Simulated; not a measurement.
TiSe:

```
Ti Se
1.0
     0.00000    3.10300    3.10300
     3.10300    0.00000    3.10300
     3.10300    3.10300    0.00000
Ti Se
1 1
Direct
  0.00000 0.00000 0.00000
  0.25000 0.25000 0.25000
```

The cell comes from a database or a generator and needn't be the stable form of this composition.

Base run:

```yaml
Program: an electronic-structure code
Functional: PBE
Potentials_or_basis: built-in PAW
Cutoff: 420 eV
Density_cutoff: 1680 eV
k_mesh: 8 × 8 × 8
Occupations: fermi-dirac, width 0.05 eV
Spin: no spin polarisation
```

Its results: band gap on the k mesh none (metal or under the smearing width); pressure -9.9 GPa.

Question: The run is repeated on the same cell with these changes: functional from PBE to r2SCAN; cutoff from 420 eV to 500 eV; density cutoff from 1680 eV to 2000 eV. What comes out?

Answer: Band gap on the k mesh none (metal or under the smearing width); pressure -11.2 GPa.

Caveats: the PAW data sets come from PBE, with cores solved anew for the run's functional, which leaves a small shift of forces and pressure (some runs); the density of states is complete only up to the lowest level of the last band computed (some runs).

Not every run made on this cell is shown here.

Time and hardware: of two timed runs behind this (inputs of 2 atoms), the shorter needed 1.7 s of wall time and the longer 12 s, on 1 to 2 threads of Arm Neoverse V1 or Intel Xeon at 2.3 GHz. Among them: PBE single point, 1.7 s on one thread. The hosts were shared, so the times are rough. The program was a development build.
